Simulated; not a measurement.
A generator proposed this cell of Al3Cu.

```cif
data_structure
_symmetry_space_group_name_H-M 'P-6m2'
_symmetry_Int_Tables_number 187
_cell_length_a 2.7680
_cell_length_b 2.7680
_cell_length_c 8.9878
_cell_angle_alpha 90.000
_cell_angle_beta 90.000
_cell_angle_gamma 120.000
_cell_volume 59.64
loop_
_atom_site_label
_atom_site_type_symbol
_atom_site_symmetry_multiplicity
_atom_site_Wyckoff_symbol
_atom_site_fract_x
_atom_site_fract_y
_atom_site_fract_z
_atom_site_occupancy
Al1 Al 1 a 0.00000 0.00000 0.00000 1
Al2 Al 2 h 0.33333 0.66667 0.25000 1
Cu1 Cu 1 b 0.00000 0.00000 0.50000 1
```

Theory: DFT PBE, scalar-relativistic, plane waves, PAW. Settings: cutoff 420 eV, Γ-centred mesh 6×6×2 on the computed 4-atom cell, Gaussian smearing of 0.10 eV; no spin polarisation.

Energies over the elements count from the elements' standard structures at the same level, with no fitted energy shifts.

Task: What does a single point on this coarse mesh give?

Result: The pressure is 1.5 GPa (the mean over three directions, positive in compression), the largest force is 1.01 eV/Å, and the energy is −0.01 eV/atom against the elements. The shortest distance is 2.76 Å.

Task: How much does it gain on relaxing, and where does it end?

Result: Relaxing gains under 0.1 eV/atom (the start's value is from the coarse mesh, so the gain is rough) in 9 ionic steps and ends at −0.02 eV/atom on the finer mesh. The symmetry stays P-6m2 (No. 187). The volume per atom grows by 2.0 %, from 14.9 to 15.2 Å³. The shortest distance goes from 2.76 Å (Al–Cu and Al–Al) to 2.61 Å (Al–Cu). Conventional cell: a = 2.817 Å, c = 8.849 Å. Al on a site of symmetry -6m2 is surrounded by 12 Al at 2.82–2.88 Å; Al on a site of symmetry 3m has 3 Cu at 2.61 Å and 9 Al at 2.82–2.88 Å; around Cu lie 6 Al at 2.61 Å and 6 Cu at 2.82 Å.

The last run used an 18×18×6 mesh (in the run's order of axes) for its 4-atom cell and Gaussian smearing of 0.10 eV. For metals, differences of a few meV/atom aren't resolved. The relaxation can't lower the symmetry of the start. Symmetry constrained the relaxation, so the result can be a saddle point. Another cell of Al3Cu relaxed alike, in R-3m, lies 36 meV/atom lower, so this cell isn't the stable form at this level.

Wall-clock times with 4 atoms in the input, where recorded: PBE single point, 1 s; PBE cell relaxation (3 runs), 4.6 to 96 s each. They ran on one thread of Intel Xeon Platinum 8488C (Sapphire Rapids). Launch command: `dft run input.yaml --threads 1 --pin off --max-ram 2560MiB --backend cpu --events-out ev --progress --plain --runs-dir out`. The times give a sense of scale, and aren't a controlled comparison. The hosts were shared with other jobs. The program was a development build.
